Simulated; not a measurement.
# SnO2: energy above lowest point and pressure against volume per atom

Results calculated with a development build, not measured. Equation of state of a cubic crystal from periodic Kohn-Sham density functional theory without spin; pressure corrected for the finite basis.

Cell of the first row (space group Fm-3m, No. 225):
```
cell vectors (Å)
   0.0000     2.5189     2.5189
   2.5189     0.0000     2.5189
   2.5189     2.5189     0.0000
atoms (fractions of the cell vectors)
Sn  0.00000  0.00000  0.00000
O   0.25000  0.25000  0.25000
O   0.75000  0.75000  0.75000
```

Settings of every row: formula SnO2; structure type fluorite; functional PBE; spin treatment none; k mesh 13x13x13; occupation method fermi-dirac; occupation width 0.061225619 eV; wave cutoff 420 eV; datasets soft-1 PAW; density cutoff ratio 4.

Limits: a cubic model structure, not a phase known at ambient conditions; modest k-mesh, values are not fully converged in k.

| row | volume per atom (Å³) | energy above lowest point (meV/atom) | pressure (GPa) |
| --- | --- | --- | --- |
| 1 | 10.655 | 26.36 | 13.31 |
| 2 | 10.882 | 11.15 | 8.309 |
| 3 | 11.109 | 2.57 | 3.86 |
| 4 | 11.335 | 0 | -0.109 |
| 5 | 11.562 | 2.66 | -3.629 |
| 6 | 11.789 | ? | ? |
| 7 | 12.016 | 21.55 | -9.461 |

Question: what energy above lowest point and pressure should row 6 give?

Worked fit of energy above lowest point. Take u = (V_r/V)^(2/3) − 1 with V_r = 11.222 Å³ an atom, which is twice the finite (Eulerian) strain; such expansions in the strain, on which the Birch-Murnaghan equation of state is built, carry the rest volume and the bulk modulus. The shown rows have u = 0.03517, 0.02072, 0.00677, -0.00666, -0.0197, -0.04455. Least squares give energy above lowest point = 0.599 + 191.47 × u + 15151.8 × u² + 6672 × u³ meV/atom; a parabola predicts inner rows, each left out in turn, worse (root mean square 0.14 against 0.03 meV/atom). The rows lie off it by 0.00, 0.02, -0.02, 0.01, 0.00, 0.00. Its lowest point lies at u = -0.0063, or V = 11.33 Å³ an atom, and the curvature there gives the bulk modulus at fixed shape and fractions, B = (4/9)(1 + u)² E″(u)/V = 186 GPa. The withheld row has u = -0.03233, so the fit gives 0.599 + 191.47 × (-0.03233) + 15151.8 × (-0.03233)² + 6672 × (-0.03233)³ = 10.02 meV/atom.

The calculation gave 10.06 meV/atom. The fit lies 0.04 meV/atom (0.15 % of the column's range) below it; its largest miss of a shown row is 0.02 meV/atom.

Worked fit of pressure. Take u = (V_r/V)^(2/3) − 1 with V_r = 11.222 Å³ an atom, which is twice the finite (Eulerian) strain; such expansions in the strain, on which the Birch-Murnaghan equation of state is built, carry the rest volume and the bulk modulus. The shown rows have u = 0.03517, 0.02072, 0.00677, -0.00666, -0.0197, -0.04455. Least squares give pressure = 1.8149 + 294.355 × u + 924.91 × u² GPa; a straight line predicts inner rows, each left out in turn, worse (root mean square 0.58 against 0.0086 GPa). The rows lie off it by -0.001, -0.002, 0.010, -0.005, -0.004, 0.002 (root mean square 0.005 GPa). The pressure vanishes at u = -0.0063, or V = 11.33 Å³ an atom, and there the bulk modulus at fixed shape and fractions is B = −V dP/dV = (2/3)(1 + u) dP/du = 187 GPa. The withheld row has u = -0.03233, so the fit gives 1.8149 + 294.355 × (-0.03233) + 924.91 × (-0.03233)² = -6.735 GPa.

The calculation gave -6.735 GPa. The fit meets it to the printed digit.
